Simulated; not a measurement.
All numbers below come from an electronic-structure code, DFT PBE, scalar-relativistic, plane waves, PAW. Settings: cutoff 420 eV, Γ-centred meshes spaced at most about 0.3 Å⁻¹, and about 0.25 Å⁻¹ or finer for metals (2π included), Gaussian smearing. No spin polarisation.

These are static total energies at zero pressure.

**Question.** Order these relaxed structures of Ge₂BiO₂ by energy, lowest first, with the energy over the lowest of them.
A.

```xyz
5
Lattice="4.5122 0.0000 0.0000 -2.2561 3.9077 0.0000 0.0000 0.0000 4.7182" Properties=species:S:1:pos:R:3 pbc="T T T"
Ge    0.0000    2.6051    3.3065
Ge    2.2561    1.3026    3.3065
Bi    0.0000    0.0000    0.7157
O     0.0000    2.6051    0.4515
O     2.2561    1.3026    0.4515
```

B.

```xyz
5
Lattice="3.3897 0.0000 0.0000 -1.6948 2.9355 0.0000 0.0000 0.0000 9.1318" Properties=species:S:1:pos:R:3 pbc="T T T"
Ge    0.0000    1.9570    5.7552
Ge    1.6948    0.9785    3.3766
Bi    0.0000    0.0000    0.0000
O     0.0000    0.0000    6.5673
O     0.0000    0.0000    2.5646
```

**Answer.** B (0 meV/atom), A (70 meV/atom). Forms: B P-3m1; A P6mm. Counting O atoms around Bi and Ge (those within 1.25 times the shortest such distance or 1.15 times the sum of covalent radii, 1.27 where that leaves under three; the shortest distance is added where it exceeds 1.18 times the sum of covalent radii): B has Ge 3, Bi 2 from 2.6 Å; A has Ge 1, Bi 6 from 2.6 Å. A holds Ge–Ge nets (shortest 2.61 Å); in B the shortest Ge–Ge distance is 3.08 Å. Both come from invented guesses. The lowest form computed isn't among them: it has space group I4/mmm (No. 139), 19.0 Å³/atom and lies 106 meV/atom below the best shown.

Weakly bound directions are ill-defined at this level, which has no dispersion term (P-3m1, P6mm), and this can change margins and order among such cells. These runs have no spin–orbit coupling, which can matter for Bi. In P-3m1, P6mm an odd number of electrons in the primitive cell allows no gap without spin; a larger cell or a magnetic state could open one. Cells relaxed within their symmetry can be saddle points. Some structure types and database cells were kept out of the candidates from the start, so a known form may be missing.
